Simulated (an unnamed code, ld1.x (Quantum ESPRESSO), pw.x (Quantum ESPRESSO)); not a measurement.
**From atom to crystal: RRKJ potential for aluminium (Al)**

* Element: aluminium (Al)
* Generator: ld1.x (Quantum ESPRESSO) 7.5
* Type: norm-conserving RRKJ (Kleinman–Bylander form)
* Functional: PBEsol
* Relativity: scalar-relativistic
* Frozen core: [Ne]
* Valence charge: 3
* Reference configuration: 3s2 3p1
* Partial waves: 3s (bound): rc 2.30 bohr; 3p (bound): rc 1.80 bohr; 3d channel at 0.35 Ry: rc 2.30 bohr
* Local potential: the d channel
* Core correction: Bessel-smoothed model core, default radius (core density twice the valence density)
* rho0: 0.02

Atomic tests: cutoffs needed: 21 Ry and 30 Ry (the cutoffs (Ry, on a coarse ladder) from which the occupation-weighted sum of valence levels, in a spherical-Bessel basis at the reference potential, stays within 10 and 1 mRy of its value at 400 Ry); ghost test: no extra level below or beside the all-electron valence levels (s, p, d, f tested) (spherical-Bessel basis up to 400 Ry, 20 bohr box); largest excitation error: -20 meV (all-electron minus pseudo) for 3s0 3p3, out of 7 test configurations.

Crystal test: diamond Al in pw.x 7.5, no spin, 8³ k-points, Fermi–Dirac smearing 0.01 Ry, cutoffs 50/200 Ry. The reference is all-electron LAPW (unnamed code) with the same functional, mesh and smearing; V0 and B0 come from Birch–Murnaghan fits to the pressures at five volumes. Errors are pseudo minus all-electron; Δ is the rms difference of the E(V) curves that follow from these fits, minima aligned, over ±6 % about the mean V0. Mesh and smearing are coarse, so the numbers serve the comparison and aren't converged zero-temperature values; the lattice is a test structure that the element need not adopt.

| V (Å³/atom) | P all-electron (GPa) | P pseudo (GPa) |
| --- | --- | --- |
| 25.621 | 2.26 | 1.95 |
| 26.295 | 1.06 | 0.77 |
| 26.969 | 0.01 | -0.26 |
| 27.643 | -0.92 | -1.17 |
| 28.317 | -1.74 | -1.97 |

All-electron: a0 = 5.998 Å (V0 = 26.97 Å³/atom), B0 = 39.5 GPa.

Pseudopotential: mean pressure error (GPa): -0.27; a0 (Å): 5.984; a0 error (%): -0.23; B0 error (%): +0.6; Δ (meV/atom): 1.6.

Question: At the middle volume, how do free energy and pressure move when the wave cutoff is lowered (ecutrho kept at four times it)?

Answer:

```
cutoff (Ry)  shift of F (meV/atom)  shift of P (GPa)
         22                  +78.7             -1.19
         30                   +9.9             -0.37
         40                   +0.4             +0.00
```

The run at the middle volume (29 k-points, 6 iterations) took about 7.5 s on one core of a shared host (Neoverse-V1, 32 threads, 247 GiB, load 16).
